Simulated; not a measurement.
System: AuIO (dumbbells prototype, strained and with displaced atoms), 3 atoms in the cell.

The calculation used an electronic-structure code, PBE with spin–orbit coupling, plane waves, PAW datasets (generated hard set).

Cutoff 700 eV; k-mesh 2×2×2 shifted by (0.5, 0.5, 0.5) steps; Fermi–Dirac smearing of 0.15 eV.

```
I Au O
1.0
    -3.23647    0.14237    3.31590
    -0.04557    3.39330    3.41270
    -3.41892    3.47895   -0.04008
I Au O
1 1 1
Direct
  0.02653 0.92835 0.32441
  0.44367 0.35189 0.74637
  0.57811 0.49263 0.89259
```

Question: Would the cell expand or shrink if it were free to relax?

Answer: The pressure is 14.71 GPa, so at these settings the cell is compressed and would expand.

Question: Which atom feels the largest force? Give all forces.

Answer: O3, 10.889 eV/Å.

| atom | Fx (eV/Å) | Fy (eV/Å) | Fz (eV/Å) |
| --- | --- | --- | --- |
| I1 | 0.290 | -0.197 | -0.369 |
| Au2 | 5.943 | -6.447 | -5.596 |
| O3 | -6.233 | 6.644 | 5.965 |

The stress includes the program's correction for the finite plane-wave basis.

The k-mesh is coarse, so these values belong to this mesh and can lie far from the converged ones. The elements were drawn onto a prototype; most such cells aren't known phases.
